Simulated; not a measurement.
Input, command and steps of a relaxation.

```yaml
crystal:
  lattice:
    - [4.8336912813, 0.0, 0.0]
    - [-2.4168456406, 4.1860994437, 0.0]
    - [0.0, 0.0, 8.4445780225]
  atoms:
    - { symbol: Mo, position: [0.0, 0.0, 0.25] }
    - { symbol: Mo, position: [0.0, 0.0, 0.75] }
    - { symbol: Mo, position: [0.3333333333, 0.6666666667, 0.5833] }
    - { symbol: Mo, position: [0.6666666667, 0.3333333333, 0.0833] }
    - { symbol: Mo, position: [0.3333333333, 0.6666666667, 0.9167] }
    - { symbol: Mo, position: [0.6666666667, 0.3333333333, 0.4167] }
    - { symbol: Br, position: [0.3333333333, 0.6666666667, 0.25] }
    - { symbol: Br, position: [0.6666666667, 0.3333333333, 0.75] }
basis:
  ecutwfc: 420
kpoints:
  mp_grid: { grid: [6, 6, 2] }
hamiltonian:
  xc: pbe
scf:
  occupations: { method: gaussian, width: 0.1 }
  lower_state_search: "off"
output:
  forces: true
  stress: true
  eigenvalues: true
relax:
  adjacent_minimum: "off"
  f_tol: 0.04
  max_steps: 70
  cell: { stress_tol: 0.4 }
```

```bash
dft run input.yaml --threads 1 --pin off --max-ram 2560MiB --backend cpu --events-out ev --progress --plain --runs-dir out
```

Method: DFT PBE, scalar-relativistic, plane waves, PAW.

Of 10 frames 10 are shown, positions in Å and forces in eV/Å; the SCF threshold varies from step to step. Steps run on the plane waves of an earlier cell, with a Pulay correction in the pressure. The basis is chosen afresh for the last frame, the zero of the energies, and at times for earlier ones too; energy and pressure step there, also at an unchanged geometry.

```xyz
8
Lattice="4.8337 0.0000 0.0000 -2.4168 4.1861 0.0000 0.0000 0.0000 8.4446" Properties=species:S:1:pos:R:3:forces:R:3 pbc="T T T" step=1 free_energy_over_end_meV_per_atom=400.98 pressure_GPa=-21.37
Mo    0.0000    0.0000    2.1111    0.0000    0.0000    0.0000
Mo    0.0000    0.0000    6.3334    0.0000    0.0000    0.0000
Mo    0.0000    2.7907    4.9257    0.0000    0.0000    0.4568
Mo    2.4168    1.3954    0.7034    0.0000    0.0000    0.4568
Mo    0.0000    2.7907    7.7411    0.0000    0.0000   -0.4568
Mo    2.4168    1.3954    3.5189    0.0000    0.0000   -0.4568
Br    0.0000    2.7907    2.1111    0.0000    0.0000    0.0000
Br    2.4168    1.3954    6.3334    0.0000    0.0000    0.0000
8
Lattice="4.6593 0.0000 0.0000 -2.3297 4.0351 0.0000 0.0000 0.0000 8.0328" Properties=species:S:1:pos:R:3:forces:R:3 pbc="T T T" step=2 free_energy_over_end_meV_per_atom=120.08 pressure_GPa=-12.21
Mo    0.0000    0.0000    2.0082    0.0000    0.0000    0.0000
Mo    0.0000    0.0000    6.0246    0.0000    0.0000    0.0000
Mo    0.0000    2.6901    4.7030    0.0000    0.0000   -0.0952
Mo    2.3297    1.3450    0.6866    0.0000    0.0000   -0.0952
Mo    0.0000    2.6901    7.3462    0.0000    0.0000    0.0952
Mo    2.3297    1.3450    3.3298    0.0000    0.0000    0.0952
Br    0.0000    2.6901    2.0082    0.0000    0.0000    0.0000
Br    2.3297    1.3450    6.0246    0.0000    0.0000    0.0000
8
Lattice="4.5661 0.0000 0.0000 -2.2831 3.9544 0.0000 0.0000 0.0000 7.6211" Properties=species:S:1:pos:R:3:forces:R:3 pbc="T T T" step=3 free_energy_over_end_meV_per_atom=25.40 pressure_GPa=-0.72
Mo    0.0000    0.0000    1.9053    0.0000    0.0000    0.0000
Mo    0.0000    0.0000    5.7158    0.0000    0.0000    0.0000
Mo    0.0000    2.6362    4.4529    0.0000    0.0000   -0.6688
Mo    2.2831    1.3181    0.6424    0.0000    0.0000   -0.6688
Mo    0.0000    2.6362    6.9787    0.0000    0.0000    0.6688
Mo    2.2831    1.3181    3.1682    0.0000    0.0000    0.6688
Br    0.0000    2.6362    1.9053    0.0000    0.0000    0.0000
Br    2.2831    1.3181    5.7158    0.0000    0.0000    0.0000
8
Lattice="4.5781 0.0000 0.0000 -2.2891 3.9648 0.0000 0.0000 0.0000 7.4174" Properties=species:S:1:pos:R:3:forces:R:3 pbc="T T T" step=4 free_energy_over_end_meV_per_atom=10.36 pressure_GPa=2.40
Mo    0.0000    0.0000    1.8543    0.0000    0.0000    0.0000
Mo    0.0000    0.0000    5.5630    0.0000    0.0000    0.0000
Mo    0.0000    2.6432    4.3052    0.0000    0.0000   -0.5469
Mo    2.2891    1.3216    0.5965    0.0000    0.0000   -0.5469
Mo    0.0000    2.6432    6.8208    0.0000    0.0000    0.5469
Mo    2.2891    1.3216    3.1121    0.0000    0.0000    0.5469
Br    0.0000    2.6432    1.8543    0.0000    0.0000    0.0000
Br    2.2891    1.3216    5.5630    0.0000    0.0000    0.0000
8
Lattice="4.5985 0.0000 0.0000 -2.2992 3.9824 0.0000 0.0000 0.0000 7.4075" Properties=species:S:1:pos:R:3:forces:R:3 pbc="T T T" step=5 free_energy_over_end_meV_per_atom=4.79 pressure_GPa=0.74
Mo    0.0000    0.0000    1.8519    0.0000    0.0000    0.0000
Mo    0.0000    0.0000    5.5556    0.0000    0.0000    0.0000
Mo    0.0000    2.6549    4.2755    0.0000    0.0000   -0.2769
Mo    2.2992    1.3275    0.5718    0.0000    0.0000   -0.2769
Mo    0.0000    2.6549    6.8357    0.0000    0.0000    0.2769
Mo    2.2992    1.3275    3.1320    0.0000    0.0000    0.2769
Br    0.0000    2.6549    1.8519    0.0000    0.0000    0.0000
Br    2.2992    1.3275    5.5556    0.0000    0.0000    0.0000
8
Lattice="4.5723 0.0000 0.0000 -2.2862 3.9597 0.0000 0.0000 0.0000 7.4654" Properties=species:S:1:pos:R:3:forces:R:3 pbc="T T T" step=6 free_energy_over_end_meV_per_atom=0.23 pressure_GPa=0.80
Mo    0.0000    0.0000    1.8663    0.0000    0.0000    0.0000
Mo    0.0000    0.0000    5.5990    0.0000    0.0000    0.0000
Mo    0.0000    2.6398    4.2797    0.0000    0.0000   -0.1112
Mo    2.2862    1.3199    0.5470    0.0000    0.0000   -0.1112
Mo    0.0000    2.6398    6.9184    0.0000    0.0000    0.1112
Mo    2.2862    1.3199    3.1857    0.0000    0.0000    0.1112
Br    0.0000    2.6398    1.8663    0.0000    0.0000    0.0000
Br    2.2862    1.3199    5.5990    0.0000    0.0000    0.0000
8
Lattice="4.5628 0.0000 0.0000 -2.2814 3.9515 0.0000 0.0000 0.0000 7.5134" Properties=species:S:1:pos:R:3:forces:R:3 pbc="T T T" step=7 free_energy_over_end_meV_per_atom=-0.63 pressure_GPa=0.26
Mo    0.0000    0.0000    1.8783    0.0000    0.0000    0.0000
Mo    0.0000    0.0000    5.6350    0.0000    0.0000    0.0000
Mo    0.0000    2.6343    4.2864    0.0000    0.0000    0.0490
Mo    2.2814    1.3172    0.5297    0.0000    0.0000    0.0490
Mo    0.0000    2.6343    6.9836    0.0000    0.0000   -0.0490
Mo    2.2814    1.3172    3.2269    0.0000    0.0000   -0.0490
Br    0.0000    2.6343    1.8783    0.0000    0.0000    0.0000
Br    2.2814    1.3172    5.6350    0.0000    0.0000    0.0000
8
Lattice="4.5646 0.0000 0.0000 -2.2823 3.9531 0.0000 0.0000 0.0000 7.5282" Properties=species:S:1:pos:R:3:forces:R:3 pbc="T T T" step=8 free_energy_over_end_meV_per_atom=-0.67 pressure_GPa=-0.25
Mo    0.0000    0.0000    1.8820    0.0000    0.0000    0.0000
Mo    0.0000    0.0000    5.6461    0.0000    0.0000    0.0000
Mo    0.0000    2.6354    4.2996    0.0000    0.0000   -0.0171
Mo    2.2823    1.3177    0.5356    0.0000    0.0000   -0.0171
Mo    0.0000    2.6354    6.9926    0.0000    0.0000    0.0171
Mo    2.2823    1.3177    3.2285    0.0000    0.0000    0.0171
Br    0.0000    2.6354    1.8820    0.0000    0.0000    0.0000
Br    2.2823    1.3177    5.6461    0.0000    0.0000    0.0000
8
Lattice="4.5632 0.0000 0.0000 -2.2816 3.9518 0.0000 0.0000 0.0000 7.5216" Properties=species:S:1:pos:R:3:forces:R:3 pbc="T T T" step=9 free_energy_over_end_meV_per_atom=-0.71 pressure_GPa=0.02
Mo    0.0000    0.0000    1.8804    0.0000    0.0000    0.0000
Mo    0.0000    0.0000    5.6412    0.0000    0.0000    0.0000
Mo    0.0000    2.6346    4.2946    0.0000    0.0000    0.0025
Mo    2.2816    1.3173    0.5337    0.0000    0.0000    0.0025
Mo    0.0000    2.6346    6.9879    0.0000    0.0000   -0.0025
Mo    2.2816    1.3173    3.2271    0.0000    0.0000   -0.0025
Br    0.0000    2.6346    1.8804    0.0000    0.0000    0.0000
Br    2.2816    1.3173    5.6412    0.0000    0.0000    0.0000
8
Lattice="4.5632 0.0000 0.0000 -2.2816 3.9518 0.0000 0.0000 0.0000 7.5216" Properties=species:S:1:pos:R:3:forces:R:3 pbc="T T T" step=10 free_energy_over_end_meV_per_atom=0.00 pressure_GPa=0.01
Mo    0.0000    0.0000    1.8804    0.0000    0.0000    0.0000
Mo    0.0000    0.0000    5.6412    0.0000    0.0000    0.0000
Mo    0.0000    2.6346    4.2946    0.0000    0.0000    0.0025
Mo    2.2816    1.3173    0.5337    0.0000    0.0000    0.0025
Mo    0.0000    2.6346    6.9879    0.0000    0.0000   -0.0025
Mo    2.2816    1.3173    3.2271    0.0000    0.0000   -0.0025
Br    0.0000    2.6346    1.8804    0.0000    0.0000    0.0000
Br    2.2816    1.3173    5.6412    0.0000    0.0000    0.0000
```

The start puts this composition into another compound's structure type, which needn't suit it. At the end the space group is P6_3/mmc (tolerance 0.05 Å).

The run took 98 s on 1 thread of Arm Neoverse V1, with other jobs on the host, peak memory 0.47 GiB.

The k mesh is coarse.